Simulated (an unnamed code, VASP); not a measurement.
# KF: VASP beside the unnamed code, part 3 of 3

Wanted: the spread between two codes on one cell, functional and k mesh. The cell is taken from a series of runs on this material, whose earlier steps may have relaxed, scaled, displaced or heated it; both programs get it as it stands.

VASP 6.6.1 and the unnamed code.

So far: The structure; the unnamed code: zone-centre phonons, LDA; VASP: zone-centre phonons, LDA.

### Step 3. VASP: zone-centre phonons, LDA (continued)

Level of this step: LDA; plane waves and PAW (F, K_sv) (VASP).

Numbers of over 12 decimals in the logs are rounded to 6 here.

OUTCAR, selected parts (step 3):

```text
ion  position               nearest neighbor table
   1  0.500  0.500  0.226-   3 2.53   3 2.53   3 2.53   3 2.53   4 2.54
   2  0.000  0.000  0.311-   4 2.53   4 2.53   4 2.53   4 2.53   3 2.54
   3  0.000  0.000  0.224-   1 2.53   1 2.53   1 2.53   1 2.53   2 2.54   4 3.63   4 3.63   4 3.63
                             4 3.63
   4  0.500  0.500  0.314-   2 2.53   2 2.53   2 2.53   2 2.53   1 2.54   3 3.63   3 3.63   3 3.63
                             3 3.63

  LATTYP: Found a simple tetragonal cell.
 ALAT       =     3.5821698576
 C/A-ratio  =     8.1375267110

 Subroutine GETGRP returns: Found 16 space group operations
 (whereof  8 operations were pure point group operations)

The static configuration has the point symmetry C_4v.
 The point group associated with its full space group is D_4h.

 Found     15 irreducible k-points:

   k-points           NKPTS =     15   k-points in BZ     NKDIM =     15   number of bands    NBANDS=     22

   dimension x,y,z NGX =    30 NGY =   30 NGZ =  240
   dimension x,y,z NGXF=    60 NGYF=   60 NGZF=  480

   ENCUT  =  600.0 eV  44.10 Ry    6.64 a.u.   7.15  7.15 58.22*2*pi/ulx,y,z

   NELECT =      32.0000    total number of electrons

 k-points in reciprocal lattice and weights: Automatic mesh
   0.00000000  0.00000000  0.00000000       0.016
   0.12500000  0.00000000  0.00000000       0.062
   0.25000000  0.00000000  0.00000000       0.062
   0.37500000  0.00000000  0.00000000       0.062
   0.50000000  0.00000000  0.00000000       0.031
   0.12500000  0.12500000  0.00000000       0.062
   0.25000000  0.12500000  0.00000000       0.125
   0.37500000  0.12500000  0.00000000       0.125
   0.50000000  0.12500000  0.00000000       0.062
[...]
0.50000000  0.37500000  0.00000000       0.062
   0.50000000  0.50000000  0.00000000       0.016

 average (electrostatic) potential at core
       1 -80.4552       2 -80.4552       3 -38.1069       4 -38.1069

  Total        0.1030480      0.1030480     -0.0056498      0.0000000     -0.0000000      0.0000000
  in kB        0.4413864      0.4413864     -0.0241999      0.0000000     -0.0000000      0.0000000
  external PRESSURE =       0.2861910 kB  Pullay stress =       0.0000000 kB

  energy-cutoff  :      600.00
  volume of cell :      374.05
      direct lattice vectors                 reciprocal lattice vectors
     2.532976598  2.532976598  0.000000000     0.197396218  0.197396218  0.000000000
    -2.532976598  2.532976598  0.000000000    -0.197396218  0.197396218  0.000000000
     0.000000000  0.000000000 29.150002900     0.000000000  0.000000000  0.034305314

 POSITION                                       TOTAL-FORCE (eV/Angst)
 -----------------------------------------------------------------------------------
      0.00000      2.53298      6.59618        -0.000000     -0.000000     -0.016330
      0.00000      0.00000      9.07882         0.000000      0.000000      0.016330
      0.00000      0.00000      6.53575        -0.000000     -0.000000     -0.024046
      0.00000      2.53298      9.13925        -0.000000      0.000000      0.024046
 -----------------------------------------------------------------------------------
    total drift:                               -0.000000      0.000000     -0.000008

 MACROSCOPIC STATIC DIELECTRIC TENSOR (including local field effects in DFT)
 ------------------------------------------------------
           1.207658     0.000000     0.000000
           0.000000     1.207658     0.000000
           0.000000    -0.000000     1.112433
 ------------------------------------------------------

 PIEZOELECTRIC TENSOR (including local field effects)  for field in x, y, z        (C/m^2)
          XX          YY          ZZ          XY          YZ          ZX
  --------------------------------------------------------------------------------
  x     0.00000     0.00000     0.00000     0.00000     0.00000     0.00000
  y     0.00000     0.00000     0.00000     0.00000     0.00000     0.00000
  z    -0.00000    -0.00000     0.00000     0.00000     0.00000     0.00000

 BORN EFFECTIVE CHARGES (including local field effects) (in |e|, cummulative output)
 ---------------------------------------------------------------------------------
 ion    1
    1    -1.19607     0.00000     0.00000
    2     0.00000    -1.19607     0.00000
    3    -0.00000    -0.00000    -0.57824
 ion    2
    1    -1.19607     0.00000     0.00000
    2     0.00000    -1.19607     0.00000
    3    -0.00000    -0.00000    -0.57824
 ion    3
    1     1.19607    -0.00000    -0.00000
    2     0.00000     1.19607     0.00000
    3    -0.00000     0.00000     0.57824
 ion    4
    1     1.19607    -0.00000     0.00000
    2     0.00000     1.19607    -0.00000
    3    -0.00000     0.00000     0.57824

 Eigenvectors and eigenvalues of the dynamical matrix
 ----------------------------------------------------

   1 f  =    8.284870 THz    52.055373 2PiTHz  276.353515 cm-1    34.263454 meV
             X         Y         Z           dx          dy          dz
      0.000000  2.532977  6.596180     0.000000    0.000000   -0.581586
      0.000000  0.000000  9.078820    -0.000000   -0.000000   -0.581586
      0.000000  0.000000  6.535750    -0.000000   -0.000000    0.402191
      0.000000  2.532977  9.139250     0.000000    0.000000    0.402191

   2 f  =    7.386838 THz    46.412871 2PiTHz  246.398388 cm-1    30.549493 meV
             X         Y         Z           dx          dy          dz
      0.000000  2.532977  6.596180     0.580062   -0.003240    0.000000
      0.000000  0.000000  9.078820    -0.580062    0.003240   -0.000000
      0.000000  0.000000  6.535750    -0.404367    0.002259    0.000000
      0.000000  2.532977  9.139250     0.404367   -0.002259   -0.000000

   3 f  =    7.386838 THz    46.412871 2PiTHz  246.398388 cm-1    30.549493 meV
             X         Y         Z           dx          dy          dz
      0.000000  2.532977  6.596180    -0.003240   -0.580062   -0.000000
      0.000000  0.000000  9.078820     0.003240    0.580062   -0.000000
      0.000000  0.000000  6.535750     0.002259    0.404367    0.000000
      0.000000  2.532977  9.139250    -0.002259   -0.404367    0.000000

   4 f  =    7.291171 THz    45.811777 2PiTHz  243.207276 cm-1    30.153846 meV
             X         Y         Z           dx          dy          dz
      0.000000  2.532977  6.596180     0.579334    0.027352   -0.000000
      0.000000  0.000000  9.078820     0.579334    0.027352   -0.000000
      0.000000  0.000000  6.535750    -0.404054   -0.019076   -0.000000
      0.000000  2.532977  9.139250    -0.404054   -0.019076    0.000000

   5 f  =    7.291171 THz    45.811777 2PiTHz  243.207276 cm-1    30.153846 meV
             X         Y         Z           dx          dy          dz
      0.000000  2.532977  6.596180    -0.027352    0.579334   -0.000000
      0.000000  0.000000  9.078820    -0.027352    0.579334   -0.000000
      0.000000  0.000000  6.535750     0.019076   -0.404054    0.000000
      0.000000  2.532977  9.139250     0.019076   -0.404054    0.000000

   6 f  =    5.923979 THz    37.221458 2PiTHz  197.602672 cm-1    24.499598 meV
             X         Y         Z           dx          dy          dz
      0.000000  2.532977  6.596180    -0.000000   -0.000000    0.704849
      0.000000  0.000000  9.078820     0.000000   -0.000000   -0.704849
      0.000000  0.000000  6.535750     0.000000    0.000000    0.056463
      0.000000  2.532977  9.139250     0.000000    0.000000   -0.056463

   7 f  =    4.885399 THz    30.695870 2PiTHz  162.959383 cm-1    20.204379 meV
             X         Y         Z           dx          dy          dz
      0.000000  2.532977  6.596180    -0.000000   -0.000000   -0.056463
      0.000000  0.000000  9.078820     0.000000    0.000000    0.056463
      0.000000  0.000000  6.535750    -0.000000   -0.000000    0.704849
      0.000000  2.532977  9.139250     0.000000    0.000000   -0.704849

   8 f  =    2.049281 THz    12.876014 2PiTHz   68.356666 cm-1     8.475143 meV
             X         Y         Z           dx          dy          dz
      0.000000  2.532977  6.596180     0.323714    0.242336    0.000000
      0.000000  0.000000  9.078820    -0.323714   -0.242336    0.000000
      0.000000  0.000000  6.535750     0.464366    0.347630    0.000000
      0.000000  2.532977  9.139250    -0.464366   -0.347630    0.000000

   9 f  =    2.049281 THz    12.876014 2PiTHz   68.356666 cm-1     8.475143 meV
             X         Y         Z           dx          dy          dz
      0.000000  2.532977  6.596180     0.242336   -0.323714   -0.000000
      0.000000  0.000000  9.078820    -0.242336    0.323714   -0.000000
      0.000000  0.000000  6.535750     0.347630   -0.464366   -0.000000
      0.000000  2.532977  9.139250    -0.347630    0.464366   -0.000000

  10 f/i=    0.001844 THz     0.011585 2PiTHz    0.061500 cm-1     0.007625 meV
             X         Y         Z           dx          dy          dz
      0.000000  2.532977  6.596180    -0.142904    0.378421   -0.000000
      0.000000  0.000000  9.078820    -0.142904    0.378421   -0.000000
      0.000000  0.000000  6.535750    -0.204895    0.542581   -0.000000
      0.000000  2.532977  9.139250    -0.204895    0.542581   -0.000000

  11 f/i=    0.001844 THz     0.011585 2PiTHz    0.061500 cm-1     0.007625 meV
             X         Y         Z           dx          dy          dz
      0.000000  2.532977  6.596180    -0.378421   -0.142904   -0.000000
      0.000000  0.000000  9.078820    -0.378421   -0.142904   -0.000000
      0.000000  0.000000  6.535750    -0.542581   -0.204895   -0.000000
      0.000000  2.532977  9.139250    -0.542581   -0.204895   -0.000000

  12 f/i=    0.030905 THz     0.194182 2PiTHz    1.030881 cm-1     0.127813 meV
             X         Y         Z           dx          dy          dz
      0.000000  2.532977  6.596180     0.000000   -0.000000   -0.402191
      0.000000  0.000000  9.078820     0.000000   -0.000000   -0.402191
      0.000000  0.000000  6.535750     0.000000   -0.000000   -0.581586
      0.000000  2.532977  9.139250     0.000000   -0.000000   -0.581586

 MACROSCOPIC STATIC DIELECTRIC TENSOR IONIC CONTRIBUTION
 ------------------------------------------------------
           0.497609    -0.000000    -0.000000
           0.000000     0.497609    -0.000000
          -0.000000    -0.000000     0.090340
 ------------------------------------------------------

 ELASTIC MODULI CONTR FROM IONIC RELAXATION (kBar)
 Direction    XX          YY          ZZ          XY          YZ          ZX
 --------------------------------------------------------------------------------
 XX          -4.3188     -4.3188    -18.7220      0.0000     -0.0000     -0.0000
 YY          -4.3188     -4.3188    -18.7220      0.0000     -0.0000     -0.0000
 ZZ         -18.7220    -18.7220    -90.5682      0.0000     -0.0000     -0.0000
 XY           0.0000      0.0000      0.0000      0.0000      0.0000      0.0000
 YZ          -0.0000     -0.0000     -0.0000      0.0000    -13.9800      0.0000
 ZX          -0.0000     -0.0000     -0.0000      0.0000      0.0000    -15.0235
 --------------------------------------------------------------------------------

 PIEZOELECTRIC TENSOR IONIC CONTR  for field in x, y, z        (C/m^2)
          XX          YY          ZZ          XY          YZ          ZX
  --------------------------------------------------------------------------------
  x    -0.00000    -0.00000    -0.00000     0.00000     0.00000    -0.00000
  y    -0.00000    -0.00000    -0.00000     0.00000    -0.00000     0.00000
  z    -0.00000    -0.00000     0.00000     0.00000     0.00000     0.00000
```

### Step 4. Comparison

Known differences besides the potentials themselves: fixed occupations in the unnamed code, narrow Gaussian smearing in VASP; the unnamed code cuts the interaction across the vacuum, VASP repeats the sheet without a dipole correction; the cutoff is 420 eV in the unnamed code and 600 eV in VASP; VASP's log shows a relativistic correction to its local exchange, the unnamed code's none. Total energies have different zeros and are not compared.

The two programs side by side:

| quantity | unnamed code | VASP | difference |
| --- | --- | --- | --- |
| optical mode 1 to 2 (cm⁻¹) | 69.3 | 68.4 | +1.45 % |
| optical mode 3 (cm⁻¹) | 161.8 | 163.0 | -0.71 % |
| optical mode 4 (cm⁻¹) | 191.7 | 197.6 | -2.99 % |
| optical mode 5 to 6 (cm⁻¹) | 236.9 | 243.2 | -2.58 % |
| optical mode 7 to 8 (cm⁻¹) | 239.9 | 246.4 | -2.65 % |
| optical mode 9 (cm⁻¹) | 284.3 | 276.4 | +2.86 % |

Not compared: the dielectric constant (it scales with the vacuum, whose height the programs need not share). Modes are paired by rising frequency, not by their patterns, so a pair may set unlike modes beside each other; they are those without the splitting of longitudinal modes. Where the cell holds vacuum, a pressure given here is an average over it and none of the material.

### Step 5. Summary of results

```
r.m.s. difference of the optical zone-centre modes, each program's sorted by frequency (zone-centre phonons, LDA) : 5.4 cm⁻¹
difference in optical mode 4 (zone-centre phonons, LDA)                                                           : -3.0 %
```

The r.m.s. difference of the optical zone-centre modes, each program's sorted by frequency is 5.4 cm⁻¹ (zone-centre phonons, LDA). Among the rows given in per cent, the largest difference of the zone-centre phonons, LDA pair is in optical mode 4, -3.0 %. Such differences can come from data sets, numerical settings and the points named under the comparisons, not from the functional's error against experiment.

Wall times of the underlying runs (LDA, KF, 4 atoms, k-mesh 8×8×1), on shared hosts:

| program | run | cutoff | hardware | wall time |
| --- | --- | --- | --- | --- |
| VASP | DFPT phonons and dielectric response | 600 eV | 2 MPI ranks of AMD EPYC 9R45 (Zen 5) | not given |
| unnamed code | DFPT phonons | 420 eV | 8 threads of AMD EPYC 9B45 (Zen 5) | 11 s |

[Lines on the potential files, build, host, timing and source positions are cut from VASP's logs without a mark.]

[Logs are printed without paths, hosts, clocks, repeated set-up lines and the standing remarks that a program may print on its own settings, such as how far it seeks lower states.]

[Hosts, paths, dates, database ids (printed as entryN), source tags and the programs' standing remarks are cut or masked in the printed files.]

[VASP runs that did not converge can be left out without a line of their own.]
